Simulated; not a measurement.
# ScCl (P6/mmm) in the unnamed code: convergence with smearing width

Aim: find how far smearing width must go before the results for ScCl settle, at LDA. This setting moves, with any that are tied to it; all else stays.

Everything below comes from runs of the unnamed code. Logs are shortened: lines on timing, memory, paths and dates and some standing lists are left out, and cuts for length are marked.

### Step 1. Starting point

The structure is hexagonal, space group P6/mmm (No. 191). Conventional cell: a = 3.762 Å, b = 3.762 Å, c = 4.831 Å, α = 90.00°, β = 90.00°, γ = 120.00°. Sc (site symmetry 6/mmm) has 2 Cl at 2.42 Å as nearest neighbours. Around Cl (site symmetry 6/mmm) lie 2 Sc at 2.42 Å.

The cell was built by a generator and needn't be a form met in nature.

### Step 2. With smearing width 0.3 eV

input.yaml

```yaml
crystal:
  lattice:
    - [3.76160544, 0.0, 0.0]
    - [-1.88080272, 3.25764587, 0.0]
    - [0.0, 0.0, 4.83118917]
  atoms:
    - { symbol: Sc, position: [0.0, 0.0, 0.5] }
    - { symbol: Cl, position: [0.0, 0.0, 0.0] }
hamiltonian:
  xc: lda
  pseudopotentials: { kind: paw, source: jth, xc_functional: pbe }
kpoints:
  mp_grid: { grid: [7, 7, 5] }
scf:
  occupations: { method: gaussian, width: 0.3 }
output:
  forces: true
  stress: true
  eigenvalues: true
```

Potentials or basis: JTH PAW.

Command:

```console
$ dft run input.yaml --threads 2 --pin off --max-ram 5632MiB --backend cpu --events-out ev --progress --plain --runs-dir out
```

Wall time 3.9 s (2 threads of Arm Neoverse V1, shared host); peak memory 0.42 GiB.

What came out:

```yaml
Free_energy: -3134.4947 eV
Pressure: -4.7 GPa
Band_gap_on_the_k_mesh: none (metal or under the smearing width)
```

### Step 3. With smearing width 0.2 eV

input.yaml: that of step 2 with these lines changed.

```diff
@@ -14,3 +14,3 @@
 scf:
-  occupations: { method: gaussian, width: 0.3 }
+  occupations: { method: gaussian, width: 0.2 }
 output:
```

Potentials or basis: JTH PAW.

Command:

```console
$ dft run input.yaml --threads 2 --pin off --max-ram 5632MiB --backend cpu --events-out ev --progress --plain --runs-dir out
```

Run time: 4.3 s. Hardware: 2 threads of Arm Neoverse V1, shared host; peak memory 0.42 GiB.

Results:

```yaml
Free_energy: -3134.4695 eV
Pressure: -4.8 GPa
Band_gap_on_the_k_mesh: none (metal or under the smearing width)
```

### Step 4. With smearing width 0.15 eV

input.yaml: that of step 3 with these lines changed.

```diff
@@ -14,3 +14,3 @@
 scf:
-  occupations: { method: gaussian, width: 0.2 }
+  occupations: { method: gaussian, width: 0.15 }
 output:
```

Command:

```console
$ dft run input.yaml --threads 2 --pin off --max-ram 5632MiB --backend cpu --events-out ev --progress --plain --runs-dir out
```

Wall time 3.7 s (2 threads of Arm Neoverse V1, shared host); peak memory 0.42 GiB.

Results:

| Item | Value |
| --- | --- |
| Free energy | -3134.4595 eV |
| Pressure | -4.8 GPa |
| Band gap on the k mesh | none (metal or under the smearing width) |

### Step 5. With smearing width 0.1 eV

input.yaml: that of step 4 with these lines changed.

```diff
@@ -14,3 +14,3 @@
 scf:
-  occupations: { method: gaussian, width: 0.15 }
+  occupations: { method: gaussian, width: 0.1 }
 output:
```

Command:

```console
$ dft run input.yaml --threads 2 --pin off --max-ram 5632MiB --backend cpu --events-out ev --progress --plain --runs-dir out
```

Wall time 3.8 s (2 threads of Arm Neoverse V1, shared host); peak memory 0.42 GiB.

What came out:

- Free energy: -3134.4511 eV
- Pressure: -4.8 GPa
- Band gap on the k mesh: none (metal or under the smearing width)

### Step 6. With smearing width 0.05 eV

input.yaml: that of step 5 with these lines changed.

```diff
@@ -14,3 +14,3 @@
 scf:
-  occupations: { method: gaussian, width: 0.1 }
+  occupations: { method: gaussian, width: 0.05 }
 output:
```

Potentials or basis: JTH PAW.

Command:

```console
$ dft run input.yaml --threads 2 --pin off --max-ram 5632MiB --backend cpu --events-out ev --progress --plain --runs-dir out
```

Wall time 4.5 s (2 threads of Arm Neoverse V1, shared host); peak memory 0.42 GiB.

The run converged. Its results:

```yaml
Free_energy: -3134.4450 eV
Pressure: -4.8 GPa
Band_gap_on_the_k_mesh: none (metal or under the smearing width)
```

### Step 7. With smearing width 0.025 eV

input.yaml: that of step 6 with these lines changed.

```diff
@@ -14,3 +14,3 @@
 scf:
-  occupations: { method: gaussian, width: 0.05 }
+  occupations: { method: gaussian, width: 0.025 }
 output:
```

Command:

```console
$ dft run input.yaml --threads 2 --pin off --max-ram 5632MiB --backend cpu --events-out ev --progress --plain --runs-dir out
```

It took 3.8 s on 2 threads of Arm Neoverse V1, shared host; peak memory 0.42 GiB.

It converged, with:

```
Free energy            : -3134.4430 eV
Pressure               : -4.8 GPa
Band gap on the k mesh : none (metal or under the smearing width)
```

### Step 8. With smearing width 0.01 eV

input.yaml: that of step 7 with these lines changed.

```diff
@@ -14,3 +14,3 @@
 scf:
-  occupations: { method: gaussian, width: 0.025 }
+  occupations: { method: gaussian, width: 0.01 }
 output:
```

Command:

```console
$ dft run input.yaml --threads 2 --pin off --max-ram 5632MiB --backend cpu --events-out ev --progress --plain --runs-dir out
```

It took 4.4 s on 2 threads of Arm Neoverse V1, shared host; peak memory 0.42 GiB.

Results (log left out):

```yaml
Free_energy: -3134.4422 eV
Pressure: -4.8 GPa
Band_gap_on_the_k_mesh: none (metal or under the smearing width)
```

### Step 9. With smearing width 0.005 eV

input.yaml: that of step 8 with these lines changed.

```diff
@@ -14,3 +14,3 @@
 scf:
-  occupations: { method: gaussian, width: 0.01 }
+  occupations: { method: gaussian, width: 0.005 }
 output:
```

Potentials or basis: JTH PAW.

Command:

```console
$ dft run input.yaml --threads 2 --pin off --max-ram 5632MiB --backend cpu --events-out ev --progress --plain --runs-dir out
```

Standard output:

```text
Warning: the checks of this Sc dataset prove no rule for summing its radial tables, as where they were carried onto another mesh than they were made on, and Gregory's rule is taken, under which a leading mesh point left out moves its sums only by what lay on the interval it spanned. That does not make them correct, and they differ from Quantum ESPRESSO's on this file; a re-export a fraction of a mesh step off can move them. hamiltonian.pseudopotentials.radial_quadrature: simpson_from_first_knot sums it by `pw.x`'s rule; on a PAW file no value gives `pw.x`'s numbers. What more to know: hamiltonian.pseudopotentials.radial_quadrature, in the input reference
Warning: the checks of this Cl dataset prove no rule for summing its radial tables, as where they were carried onto another mesh than they were made on, and Gregory's rule is taken, under which a leading mesh point left out moves its sums only by what lay on the interval it spanned. That does not make them correct, and they differ from Quantum ESPRESSO's on this file; a re-export a fraction of a mesh step off can move them. hamiltonian.pseudopotentials.radial_quadrature: simpson_from_first_knot sums it by `pw.x`'s rule; on a PAW file no value gives `pw.x`'s numbers. What more to know: hamiltonian.pseudopotentials.radial_quadrature, in the input reference
Warning: RAYON_NUM_THREADS=2 ignored (pool sized by the plan → 2); use --threads N
Engine: dft, aarch64-unknown-linux-gnu
Pseudopotentials: kind: paw
Pseudopotential: Sc, paw, valence charge 11, recommended cutoff 1350 eV (normal), Sc.paw
Pseudopotential: Cl, paw, valence charge 7, recommended cutoff 930 eV (normal), Cl.paw
Functional definition: SPW92
  exchange = slater_x
  correlation = pw_c
Crystal: 2 atoms, lattice volume = 59.201 Å³
Basis set: ecut = 1350 eV, 6677 PW (Γ)
Bands: 13, of which v1, the nominal top of the filled ones, is band 9 counted from 1 (8 counted from 0)
Symmetry: 24 space group operations
Space group: P6/mmm (ITA 191), of the structure as read, at distance tolerance 3.9e-5 Å
k-points: 24 of 245
Non-local potential: Sc, projectors of the file, l = 0: 2, l = 1: 2, l = 2: 2
Non-local potential: Cl, projectors of the file, l = 0: 2, l = 1: 2
PAW form: soft (Blöchl's): semilocal exchange-correlation on the pseudo side does not see the compensation charge
PAW frozen core: Sc, regenerated for the run's functional, and the local potential with it (the file was generated under x = pbe(κ = 0.804, μ = 0.2195149727645171), c = pbe(β = 0.06672455060314922))
PAW frozen core: Cl, regenerated for the run's functional, and the local potential with it (the file was generated under x = pbe(κ = 0.804, μ = 0.2195149727645171), c = pbe(β = 0.06672455060314922))
PAW one-centre angular grid: Sc, 590 points (default); XC on 64 Gauss nodes
PAW one-centre angular grid: Cl, 110 points (default); XC on 64 Gauss nodes
Initial density: superposition of atomic densities (chi_scale 0.1, normalization cell, long waves kept (reshape's long-wave potential 0.02 eV rms))
Initial wavefunctions: pseudopotential atomic-orbital guess
Functional: x = slater, c = lda
SCF iter   1: F=—  HF=-3139.298213 eV  |F-HF|=—  |Δ(HF+E_count)|=         —  Δρ=2.06e-1  dr2=5.24e1  ethr=3.10e-3  ⟨swp⟩=9.2  Hψ=2685  notcnv=0
preconditioner: auto → none  [insulator: Δε(μ)=0.006 eV  Ē_g=4.545 eV  σ=0.005 eV  W_gap=0.59  n_scr=8 (ndim 8)  ℏωp=15.3 eV  f_vac=0.001  D(μ)=15.36/eV (n_scr^D=316)  ε∞_Penn≈12.3]
SCF iter   2: F=—  HF=-3135.658466 eV  |F-HF|=—  |Δ(HF+E_count)|=    3.64e0  Δρ=8.20e-2  dr2=5.95e0  ethr=3.10e-3  ⟨swp⟩=3.3  Hψ=783  notcnv=0  defer=6
SCF iter   3: F=—  HF=-3134.778060 eV  |F-HF|=—  |Δ(HF+E_count)|=   8.80e-1  Δρ=3.29e-2  dr2=1.37e0  ethr=3.10e-3  ⟨swp⟩=3.5  Hψ=839  notcnv=0  defer=6
SCF iter   4: F=—  HF=-3134.545491 eV  |F-HF|=—  |Δ(HF+E_count)|=   2.33e-1  Δρ=1.84e-2  dr2=4.19e-1  ethr=3.10e-3  ⟨swp⟩=2.5  Hψ=533  notcnv=0  defer=1
SCF iter   5: F=—  HF=-3134.464291 eV  |F-HF|=—  |Δ(HF+E_count)|=   8.12e-2  Δρ=9.05e-3  dr2=9.15e-2  ethr=2.33e-3  ⟨swp⟩=2.6  Hψ=561  notcnv=0  defer=1
SCF iter   6: F=—  HF=-3134.445831 eV  |F-HF|=—  |Δ(HF+E_count)|=   1.85e-2  Δρ=3.60e-3  dr2=1.52e-2  ethr=5.09e-4  ⟨swp⟩=2.8  Hψ=521  notcnv=0  defer=1
SCF iter   7: F=—  HF=-3134.442477 eV  |F-HF|=—  |Δ(HF+E_count)|=   3.35e-3  Δρ=1.20e-3  dr2=1.70e-3  ethr=8.46e-5  ⟨swp⟩=3.0  Hψ=614  notcnv=0  defer=1
SCF iter   8: F=—  HF=-3134.442195 eV  |F-HF|=—  |Δ(HF+E_count)|=   2.82e-4  Δρ=6.21e-4  dr2=4.99e-4  ethr=9.47e-6  ⟨swp⟩=3.0  Hψ=502  notcnv=0  defer=1
SCF iter   9: F=—  HF=-3134.442062 eV  |F-HF|=—  |Δ(HF+E_count)|=   1.33e-4  Δρ=1.25e-4  dr2=1.66e-5  ethr=2.77e-6  ⟨swp⟩=4.0  Hψ=651  notcnv=0  defer=1
SCF iter  10: F=—  HF=-3134.442042 eV  |F-HF|=—  |Δ(HF+E_count)|=   1.92e-5  Δρ=2.27e-5  dr2=1.28e-7  ethr=9.20e-8  ⟨swp⟩=2.9  Hψ=659  notcnv=0  defer=1
SCF iter  11: F=-3134.442042 eV  HF=-3134.442042 eV  |F-HF|=8.34e-9  |Δ(HF+E_count)|=   2.38e-9  Δρ=7.85e-6  dr2=1.33e-8  ethr=5.56e-10  ⟨swp⟩=8.8  Hψ=2089  notcnv=0
SCF 1 converged in 11 iterations: F = -3134.442042 eV  dr2 = 1.33e-8
SCF converged after 11 iterations
Free energy (F): -3134.442042 eV
Harris-Foulkes:  -3134.442042 eV  (|F-HF|=8.34e-9)
Internal energy: -3134.441904 eV  (E = F + TS)
E sigma→0 (E₀):  -3134.441973 eV
Entropy (-TS):   -0.000138 eV (-0.069 meV/atom)
Fermi energy:    5.364718 eV
--- Per-component energies (eV) ---
  E_band       = -244.539072
  E_kinetic    = 354.032599
  E_local      = -1547.960550  (includes V_loc(G=0)·N_el)
  E_nonlocal   = 409.120142
  E_hartree    = 469.015600
  E_xc         = -211.101365
  E_vxc        = -239.227464  (∫ρ·V_xc dr)
  E_paw        = -1548.184804  (= ΣΔE_a)
  E_vpaw       = -158.537831  (= ΣTr[D̂ρ^β])
  E_aug_tail   = 0.000086  (compensation charges beyond the density's cutoff)
  E_ewald      = -1059.858881
  E_core_change = 0.495270  (= ΣΔE_core)
  E_smearing   = -0.000138  (= −TS)
  E_closure    = 0.000000  (closes the sum)
  Σ components = -3134.442042   (vs F -3134.442042, Δ=0.00e0)
--- Forces (eV/Å), atoms counted from 1 ---
  atom   1  Sc    -0.00000000    -0.00000000     0.00000000
  atom   2  Cl     0.00000000    -0.00000000     0.00000000
  max |Σ_I F_I| component: 8.22e-32 eV/Å
--- Stress (GPa, compression-positive) ---
       -5.599879      -0.000000      -0.000000
       -0.000000      -5.599879      -0.000000
       -0.000000      -0.000000      -3.195627
  P = ⅓ Tr σ = -4.7985 GPa (-47.985 kbar)
--- Band table (eV; the first three rows and the last of 24) ---
  k-point 0: bands = ["-44.8414", "-23.7941", "-23.6755", "-23.6755", "-11.5746", "-0.2106", "1.5848", "1.5848", "2.8221", "6.1137", "6.1137", "6.4577", "6.4577"]
  k-point 1: bands = ["-44.8413", "-23.8037", "-23.6754", "-23.6754", "-11.4706", "-0.7948", "1.4908", "1.4908", "2.9954", "6.1303", "6.1303", "6.7705", "6.7705"]
  k-point 2: bands = ["-44.8411", "-23.8191", "-23.6752", "-23.6752", "-11.2936", "-1.5729", "1.3522", "1.3522", "3.2223", "6.1576", "6.1576", "7.3214", "7.3214"]
  k-point 23: bands = ["-44.8347", "-23.8085", "-23.7282", "-23.7115", "-11.0080", "-1.1102", "-0.0721", "0.3709", "5.3524", "5.3823", "6.8139", "6.9775", "7.8855"]
```

Wall time 3.4 s (2 threads of Arm Neoverse V1, shared host); peak memory 0.42 GiB.

What came out:

```
Free energy            : -3134.4420 eV
Pressure               : -4.8 GPa
Band gap on the k mesh : none (metal or under the smearing width)
```

### Step 10. Summary

| smearing width | energy less the tightest run, at zero smearing (meV/atom) | pressure (GPa) | SCF cycles | CPU time (s) | peak memory (GiB) |
| --- | --- | --- | --- | --- | --- |
| 0.3 eV | -4.00 | -4.70 | 11 | 7.4 | 0.42 |
| 0.2 eV | -3.03 | -4.75 | 11 | 7.7 | 0.42 |
| 0.15 eV | -1.79 | -4.77 | 11 | 7.1 | 0.42 |
| 0.1 eV | -0.85 | -4.80 | 11 | 7.2 | 0.42 |
| 0.05 eV | -0.31 | -4.80 | 11 | 7.8 | 0.42 |
| 0.025 eV | -0.09 | -4.80 | 11 | 7 | 0.42 |
| 0.01 eV | -0.02 | -4.80 | 12 | 8 | 0.42 |
| 0.005 eV | 0.00 | -4.80 | 11 | 6.5 | 0.42 |

Against the tightest run, the energy stays within 1 meV/atom from 0.1 eV on; the pressure stays within 0.1 GPa from 0.2 eV on. Narrower smearing needs a denser k mesh, so at a fixed mesh the narrowest width isn't the most accurate. The tightest run that finished is the yardstick and may itself not be fully converged.
